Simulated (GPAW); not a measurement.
# YN (P-6m2) in GPAW: further runs

Runs on YN. Level: r2SCAN+U. Tasks: density of states.

Program: GPAW 26.7.0. These are calculated values, not measurements. Logs are shortened: lines on timing, memory, paths and dates and some standing lists are left out, and cuts for length are marked. The log counts tension as positive stress, the text compression.

## Step 1: The structure

The structure is hexagonal, space group P-6m2 (No. 187). The conventional cell has a = 3.355 Å, b = 3.355 Å, c = 3.053 Å, α = 90.00°, β = 90.00°, γ = 120.00°. Y (site symmetry -6m2) has 6 N at 2.47 Å as nearest neighbours. N (site symmetry -6m2) is surrounded by 6 Y at 2.47 Å.

The cell was built by a generator and needn't be a form met in nature.

## Step 2: Density of states, r2SCAN+U

Contents of run.py:

```python
import numpy as np
from ase.dft.bandgap import bandgap
from ase.io import read, write
from ase.units import GPa
from gpaw import GPAW, PW

atoms = read('YN.xyz')

calc = GPAW(mode=PW(800),
            xc='MGGA_X_R2SCAN+MGGA_C_R2SCAN',
            kpts={'size': (6, 6, 6), 'gamma': True},
            occupations={'name': 'fermi-dirac', 'width': 0.05},
            setups={'Y': ':d,5.0'},
            nbands=18,
            convergence={'density': 1e-05, 'energy': 1e-05},
            maxiter=150,
            txt='gpaw.txt')
atoms.calc = calc
energy = atoms.get_potential_energy()
forces = atoms.get_forces()
stress = atoms.get_stress()
calc.write('gs.gpw')
write('result.traj', atoms)
print(f'Energy: {energy:.6f} eV')
print('Forces (eV/A):')
print(forces.round(4))
print('Stress (GPa):', (stress / GPa).round(3))
print('Fermi level:', round(calc.get_fermi_level(), 4), 'eV')
print(f'Gap: {bandgap(calc)[0]:.4f} eV, direct: {bandgap(calc, direct=True)[0]:.4f} eV')

dense = calc.fixed_density(kpts={'size': (9, 9, 9), 'gamma': True}, update_fermi_level=True,
                           nbands=27, convergence={'bands': 'CBM+6.0', 'eigenstates': 1e-6}, txt='dos.txt')
ef = dense.get_fermi_level()
dos = dense.dos(shift_fermi_level=False)
energies = np.linspace(ef - 14, ef + 6, 401)
spins = [None]
columns = [energies] + [dos.raw_dos(energies, spin=s, width=0.2) for s in spins]
for symbol, l in [('N', 0), ('N', 1), ('Y', 0), ('Y', 1), ('Y', 2)]:
    for s in spins:
        columns.append(sum(dos.raw_pdos(energies, a=a.index, l=l, spin=s, width=0.2)
                           for a in atoms if a.symbol == symbol))
np.savetxt('dos.dat', np.array(columns).T, fmt='%.4f')
print('Fermi level on the dense mesh:', round(ef, 4), 'eV')
```

Contents of YN.xyz:

```xyz
2
Lattice="3.3548887643 0.0000000000 0.0000000000 -1.6774443822 2.9054188968 0.0000000000 0.0000000000 0.0000000000 3.0527200000" Properties=species:S:1:pos:R:3 pbc="T T T"
Y      1.6774611566      0.9684632809      0.0000000000
N      0.0000167746      1.9369362464      1.5263600000
```

Potentials or basis: GPAW PAW data sets (gpaw-data 1.2.1), pw.

Started as:

```
OMP_NUM_THREADS=1 python run.py
```

gpaw.txt:

```text
__  _  _
 | _ |_)|_||  |
 |__||  | ||/\| - 26.7.0

Input parameters:
  mode=PW(ecut=800.0),
  convergence={'density': 1e-05, 'energy': 1e-05},
  kpts=MonkhorstPack(size=(6, 6, 6), gamma=True),
  maxiter=150,
  nbands=18,
  occupations=Occupations(name='fermi-dirac', width=0.05),
  setups={'Y': ':d,5.0'},
  xc=XC(name='MGGA_X_R2SCAN+MGGA_C_R2SCAN')

Diagonalizing LCAO Hamiltonian
Converting LCAO to pw mode

        N

           Y

Atoms  # Å, Bohr magnetons
|   | symbol |        x |        y |        z |    initial magnetic moments |
|---|--------|----------|----------|----------|-----------------------------|
| 0 |      Y | 1.677461 | 0.968463 | 0.000000 | ( 0.0000,  0.0000,  0.0000) |
| 1 |      N | 0.000017 | 1.936936 | 1.526360 | ( 0.0000,  0.0000,  0.0000) |

Unit cell  # Å
| periodic |         x |        y |        z |  lengths |     angles |
|----------|-----------|----------|----------|----------|------------|
|      yes |  3.354889 | 0.000000 | 0.000000 | 3.354889 |  90.000000 |
|      yes | -1.677444 | 2.905419 | 0.000000 | 3.354889 |  90.000000 |
|      yes |  0.000000 | 0.000000 | 3.052720 | 3.052720 | 120.000000 |

Number of symmetries: 4
Symmetry operations  # r_c * U_cc + t_c -> r_c
|   | kind |            matrix            |
|---|------|------------------------------|
| 0 |  E   |  1, 0, 0,  0, 1, 0,  0, 0, 1 |
| 1 |  σ   |  1, 0, 0,  0, 1, 0,  0, 0,-1 |
| 2 |  σ   |  0,-1, 0, -1, 0, 0,  0, 0, 1 |
| 3 |  C2  |  0,-1, 0, -1, 0, 0,  0, 0,-1 |

BZ-sampling:
  Number of BZ points: 216
  Number of IBZ points: 52

  Monkhorst-Pack size: [6, 6, 6]
  Monkhorst-Pack shift: [0.08333333333333333, 0.08333333333333333, 0.08333333333333333]

K-points  # in reciprocal-cell coordinates
|     |                                coordinates |     weight |
|-----|--------------------------------------------|------------|
|   0 | (  0.00000000,   0.00000000,   0.00000000) | 0.00462963 |
|   1 | (  0.00000000,   0.00000000,   0.16666667) | 0.00925926 |
|   2 | (  0.00000000,   0.00000000,   0.33333333) | 0.00925926 |
|   3 | (  0.00000000,   0.00000000,   0.50000000) | 0.00462963 |
|   4 | (  0.16666667,  -0.16666667,   0.00000000) | 0.00925926 |
|   5 | (  0.16666667,  -0.16666667,   0.16666667) | 0.01851852 |
|   6 | (  0.16666667,  -0.16666667,   0.33333333) | 0.01851852 |
|   7 | (  0.16666667,  -0.16666667,   0.50000000) | 0.00925926 |
|   8 | (  0.16666667,   0.00000000,   0.00000000) | 0.01851852 |
|   9 | (  0.16666667,   0.00000000,   0.16666667) | 0.03703704 |
| ... |                                            |            |
|  51 | (  0.50000000,   0.50000000,   0.50000000) | 0.00462963 |

Plane wave coefficients: 1572
Cutoff: 800.0 eV

Spin-components: 1 (collinear spins)
Bands:           18
Projectors:      11
Spin-degeneracy: 2
Datatype:        complex128

Parallelization:
  kpt:    1
  domain: 1
  band:   1

Density:
  Valence electrons: 16.0
  Components: 1
  Grid points: [24 24 20]
  Charge: 0.0  # |e|

Potential:
  Grid points: [24 24 20]

species:
  Y:
    name:    Yttrium
    Z:       39.0
    valence: 11
    core:    28
    charge:  0.0  # [|e|]
    Hubbard: {U: 5.0,  # eV
              l: 2,
              scale: True}
    compensation charges:
      type: gauss
      rc: 0.40  # [Å]
      lmax: 2
    cutoffs:
      filter: 2.39  # [Å]
      core: 1.70  # [Å]
    projectors
    | kind |    occ | energy [eV] | rcut [Å] |
    |------|--------|-------------|----------|
    |   4s |  2.000 |     -47.973 |    1.328 |
    |   5s |  2.000 |      -4.101 |    1.328 |
    |   4p |  6.000 |     -27.921 |    1.318 |
    |   5p |  0.000 |      -1.441 |    1.318 |
    |   4d |  1.000 |      -2.517 |    1.286 |
    |    d |        |      24.695 |    1.286 |

    Using partial waves for Y as LCAO basis

  N:
    name:    Nitrogen
    Z:       7.0
    valence: 5
    core:    2
    charge:  0.0  # [|e|]
    compensation charges:
      type: gauss
      rc: 0.18  # [Å]
      lmax: 2
    cutoffs:
      filter: 1.11  # [Å]
      core: 0.96  # [Å]
    projectors
    | kind |    occ | energy [eV] | rcut [Å] |
    |------|--------|-------------|----------|
    |   2s |  2.000 |     -18.583 |    0.603 |
    |   2p |  3.000 |      -7.089 |    0.529 |
    |    s |        |       8.629 |    0.603 |
    |    p |        |      20.123 |    0.529 |
    |    d |        |       0.000 |    0.577 |

    Using partial waves for N as LCAO basis

Reference energy: -93573.105437  # eV

eigensolver:
  PPCG
  Converge bands: occupied
  niter=2

density mixing:
  MSR1-Mixer
  Pratt-step length: 0.05
  Maximum mixing coefficient: 0.75
  Old densities: 10
  SVD Regularization: 0.005
  Good broyden scale: 1.0
  Trust region scale: 1.0
  Backstep threshold: 4.0
  History deletion threshold: 6.0
  Fourier metric: weight=20.0, sigma=0.015

occupation numbers:
  Fermi-Dirac:
    width: 0.0500  # eV

poisson solver:
  ecut: 6400.0  # eV

xc functional:
  name: MGGA_X_R2SCAN+MGGA_C_R2SCAN with 2 nearest neighbor stencil

convergence criteria:
- Maximum integral of absolute [dens]ity change: 1e-05 electrons / valence electron
- Maximum [total energy] change in last 3 cyles: 1e-05 eV / valence electron
- Maximum integral of absolute [eigenst]ate change: 4e-08 eV^2 / valence electron
maximum number of iterations: 150

SCF iterations
|iter     | |      energy | eigst |  dens |
|---------|-|-------------|-------|-------|
|iter:   1| |  -34.086491 | -0.05 |       |
|iter:   2| |  -27.996125 | -1.36 | -0.76 |
|iter:   3| |  -26.582044 | -0.67 | -0.79 |
|iter:   4| |  -25.825167 | -1.18 | -1.07 |
|iter:   5| |  -25.812931 | -2.24 | -1.55 |
|iter:   6| |  -25.809098 | -3.73 | -2.23 |
|iter:   7| |  -25.809239 | -4.47 | -2.60 |
|iter:   8| |  -25.809241c| -6.49 | -3.50 |
|iter:   9| |  -25.809241c| -7.22 | -4.07 |
|iter:  10| |  -25.809242c| -7.89c| -4.97 |
|iter:  11| |  -25.809242c| -8.64c| -5.57c|

Converged in 11 steps
Energy contributions relative to reference atoms: (reference = -93573.105437)

Energy contributions:
  Kinetic:          10.504964
  Coulomb:          -9.290440
  Zero:             -0.247547
  External:          0.000000
  Xc:              -26.776219
  Entropy:          -0.000000
  Spinorbit:         0.000000
  ----------------------------
  Free energy:     -25.809242
  Extrapolated:    -25.809242

dipole moment: (3.168335, -1.829239, -11.399808)  # |e|*Ang

Fermi level: 10.122
Eigenvalues  # (at kpt = [0.000, 0.000, 0.000])
| band index |      eig [eV] | occ [0-2] |
|------------|---------------|-----------|
|          0 |       -35.106 |     2.000 |
|          1 |       -14.040 |     2.000 |
|          2 |       -14.040 |     2.000 |
|          3 |       -13.805 |     2.000 |
|          4 |        -4.801 |     2.000 |
|          5 |         7.994 |     2.000 |
[... 8 lines left out ...]
|         14 |        22.962 |     0.000 |
|         15 |        25.270 |     0.000 |
|        ... |               |           |
|         17 |        27.469 |     0.000 |

Gap: 1.477 eV
Transition (v -> c):
  (s=0, k=0, n=7, [0.00, 0.00, 0.00]) -> (s=0, k=0, n=8, [0.00, 0.00, 0.00])
No difference between direct/indirect transitions

Forces  # eV/Ang
|        x |        y |       z |
|----------|----------|---------|
|  0.00001 | -0.00001 | 0.00000 |  # Y    0
| -0.00002 |  0.00001 | 0.00000 |  # N    1

Stress tensor  # eV/Ang^3
|         x |         y |         z |
|-----------|-----------|-----------|
| -0.067395 |  0.000003 |  0.000000 |
|  0.000003 | -0.067392 |  0.000000 |
|  0.000000 |  0.000000 | -0.078916 |

# Writing to gs.gpw (mode='')
```

dos.txt:

```text
Diagonalizing LCAO Hamiltonian
Converting LCAO to pw mode
convergence criteria:
- Maximum integral of absolute [eigenst]ate change: 1e-06 eV^2 / valence electron
maximum number of iterations: 150

SCF iterations
|iter     | |      energy | eigst |  dens |
|---------|-|-------------|-------|-------|
|iter:   1| |             | +0.36 |       |
|iter:   2| |             | -2.23 |       |
|iter:   3| |             | -4.67 |       |
|iter:   4| |             | -6.13c|       |
SCF steps: 4
  __  _  _
 | _ |_)|_||  |
 |__||  | ||/\| - 26.7.0

Input parameters:
  mode=PW(ecut=800.0),
  convergence={'bands': 'CBM+6.0', 'eigenstates': 1e-06},
  gpts=array([24, 24, 20]),
  kpts=MonkhorstPack(size=(9, 9, 9), gamma=True),
  maxiter=150,
  nbands=27,
  occupations=Occupations(name='fermi-dirac', width=0.05),
  setups={'Y': ':d,5.0'},
  xc=XC(name='MGGA_X_R2SCAN+MGGA_C_R2SCAN')
```

Run time: 2.1 min. Hardware: 1 thread of Arm Neoverse V2, shared host; peak memory 0.43 GiB.

Results:

```
Free energy            : -25.8092 eV
Pressure               : 11.4 GPa
Band gap on the k mesh : 1.48 eV, direct
```

States per cell in windows of 0.5 eV (zero at the valence-band top; states under -8 eV left out):
```
from (eV)  total
     -8.0   0.00
     -7.5   0.00
     -7.0   0.00
     -6.5   0.00
     -6.0   0.00
     -5.5   0.00
     -5.0   0.01
     -4.5   0.10
     -4.0   0.69
     -3.5   0.95
     -3.0   0.56
     -2.5   0.62
     -2.0   0.97
     -1.5   1.63
     -1.0   0.41
     -0.5   0.05
      0.0   0.00
      0.5   0.00
      1.0   0.00
      1.5   0.05
      2.0   0.29
      2.5   0.75
      3.0   0.77
      3.5   0.13
      4.0   0.05
      4.5   0.03
      5.0   0.24
      5.5   0.49
```

Caveat: the k mesh is coarse; the PAW data sets were made with another functional, which shifts forces and pressure a little. A k mesh can miss the band edges.

## Step 3: Density of states, r2SCAN+U

Edit run.py of step 2 so:

```diff
@@ -12,3 +12,3 @@
             occupations={'name': 'fermi-dirac', 'width': 0.05},
-            setups={'Y': ':d,5.0'},
+            setups={'Y': ':d,6.0'},
             nbands=18,
```

YN.xyz is that of step 2.

Potentials or basis: GPAW PAW data sets (gpaw-data 1.2.1), pw.

Started as:

```
OMP_NUM_THREADS=1 python run.py
```

Run time: 2.1 min. Hardware: 1 thread of Arm Neoverse V2, shared host; peak memory 0.43 GiB.

Results (log left out):

| Item | Value |
| --- | --- |
| Free energy | -25.4486 eV |
| Pressure | 14.2 GPa |
| Band gap on the k mesh | 1.66 eV, direct |

Stress tensor (GPa, compression positive):
```
13.38  0.00  0.00
 0.00 13.38  0.00
 0.00  0.00 15.71
```

Levels at points of the mesh, in eV from the valence-band top:
| k point | band 6 | band 7 | band 8 | band 9 | band 10 | band 11 |
| --- | --- | --- | --- | --- | --- | --- |
| (0.00, 0.00, 0.00) | -1.32 | -1.32 | 0.00 | 1.66 | 3.39 | 7.82 |
| (0.00, 0.00, 0.50) | -4.68 | -0.86 | -0.86 | 5.56 | 5.56 | 5.87 |
| (0.50, 0.00, 0.00) | -4.09 | -0.89 | -0.79 | 1.98 | 7.51 | 8.74 |
| (0.50, 0.00, 0.50) | -3.09 | -2.67 | -2.03 | 3.22 | 6.72 | 10.37 |
| (0.50, 0.50, 0.00) | -4.09 | -0.89 | -0.79 | 1.98 | 7.51 | 8.74 |
| (0.50, 0.50, 0.50) | -3.09 | -2.67 | -2.03 | 3.22 | 6.72 | 10.37 |

States per cell in windows of 1 eV (zero at the valence-band top; states under -8 eV left out):
| from (eV) | total |
| --- | --- |
| -8.0 | 0.00 |
| -7.0 | 0.00 |
| -6.0 | 0.00 |
| -5.0 | 0.10 |
| -4.0 | 1.61 |
| -3.0 | 1.16 |
| -2.0 | 2.54 |
| -1.0 | 0.59 |
| 0.0 | 0.00 |
| 1.0 | 0.02 |
| 2.0 | 0.70 |
| 3.0 | 1.25 |
| 4.0 | 0.09 |
| 5.0 | 0.44 |

Caveat: the k mesh is coarse; the PAW data sets were made with another functional, which shifts forces and pressure a little.

## Step 4: Density of states, r2SCAN+U

Edit run.py of step 3 so:

```diff
@@ -12,3 +12,3 @@
             occupations={'name': 'fermi-dirac', 'width': 0.05},
-            setups={'Y': ':d,6.0'},
+            setups={'Y': ':d,8.0'},
             nbands=18,
```

YN.xyz is that of step 3.

Started as:

```
OMP_NUM_THREADS=1 python run.py
```

It took 2.2 min on 1 thread of Arm Neoverse V2, shared host; peak memory 0.43 GiB.

Results (log left out):

* Free energy: -24.8038 eV
* Pressure: 19.5 GPa
* Band gap on the k mesh: 1.90 eV, direct

Stress tensor (GPa, compression positive):
```
18.40  0.00  0.00
 0.00 18.40  0.00
 0.00  0.00 21.69
```

Levels at points of the mesh, in eV from the valence-band top:
```
           k point  band 6  band 7  band 8  band 9  band 10  band 11
(0.00, 0.00, 0.00)   -1.18   -1.18    0.00    1.90     3.61     8.41
(0.00, 0.00, 0.50)   -4.72   -0.76   -0.76    5.96     6.34     6.34
(0.50, 0.00, 0.00)   -4.12   -0.79   -0.75    2.41     7.96     8.83
(0.50, 0.00, 0.50)   -3.02   -2.66   -1.86    3.33     6.99    11.16
(0.50, 0.50, 0.00)   -4.12   -0.79   -0.75    2.41     7.96     8.83
(0.50, 0.50, 0.50)   -3.02   -2.66   -1.86    3.33     6.99    11.16
```

States per cell in windows of 1 eV (zero at the valence-band top; states under -8 eV left out):
```
from (eV)  total
     -8.0   0.00
     -7.0   0.00
     -6.0   0.00
     -5.0   0.11
     -4.0   1.55
     -3.0   1.16
     -2.0   2.38
     -1.0   0.80
      0.0   0.01
      1.0   0.00
      2.0   0.26
      3.0   1.65
      4.0   0.14
      5.0   0.16
```

Caveat: the k mesh is coarse; the PAW data sets were made with another functional, which shifts forces and pressure a little.

## Step 5: Summary

```csv
U,gap on the mesh (eV),pressure (GPa)
Y d U = 5 eV,1.48,11.4
Y d U = 6 eV,1.66,14.2
Y d U = 8 eV,1.90,19.5
```

Alike in all rows: task density of states; level r2SCAN+U; potentials or basis GPAW PAW data sets (gpaw-data 1.2.1), pw; no spin polarisation; cell as given; k mesh 6 × 6 × 6; cutoff (eV) 800; smearing fermi-dirac 0.05 eV.

On the cell as given the gap runs from 1.48 eV (r2SCAN+U) to 1.90 eV (r2SCAN+U).

Caveats: the PAW data sets were made with another functional, which shifts forces and pressure a little.

Total energies depend on the potentials used, so only differences within one code and one set of settings carry meaning.
